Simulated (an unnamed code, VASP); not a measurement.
# PtSe2: VASP beside the unnamed code

```
CELL_PARAMETERS angstrom
3.74842 0.00000 0.00000
-1.87421 3.24622 0.00000
0.00000 0.00000 29.33084
ATOMIC_POSITIONS crystal
Pt 0.33333 0.66667 0.30684
Se 0.66667 0.33333 0.35144
Se 0.00000 0.00000 0.26225
```

Alike in both runs: functional PBE; k mesh 12 × 12 × 1; occupations gaussian, width 0.02 eV; no spin polarisation.

The unnamed code relaxed the structure, and its values are those at the end. VASP's run is a single point on that final structure, the one shown.

```csv
,VASP,unnamed code
version,VASP 6.6.1,unnamed code
potentials or method,"VASP PAW PBE potentials, release 64 (Pt, Se)","scalar-relativistic, plane waves, PAW"
plane-wave cutoff (eV),520,420
valence electrons in the cell,22,50
```

The unnamed code gave:

```
gap on the k mesh at the Fermi level (eV) : 1.41
least direct gap on the mesh (eV)         : 1.59
```

Q: Which values does VASP return?

A: gap on the k mesh at the Fermi level (eV): 1.39; least direct gap on the mesh (eV): 1.58.

With one functional, cell and mesh, what is left measures potentials, basis and numerics. The two sets of potentials don't hold the same shells in valence.

Caveats: spin-orbit coupling is left out, which moves the levels of the heavy elements. Expect the measured gap to be larger: semilocal functionals such as PBE lack the derivative discontinuity.

How long it took:

- unnamed code: 9.5 s of wall time on 4 threads of an Intel Xeon 6975P-C (Granite Rapids), started by `dft run input.yaml --threads 4 --pin off --max-ram 11264MiB --backend cpu --events-out ev --progress --plain --runs-dir out`.

Each time is that of a single run on a host shared with other jobs, which can slow it. The unnamed code's time covers its whole relaxation, of 4 steps. The unnamed code was a development build.
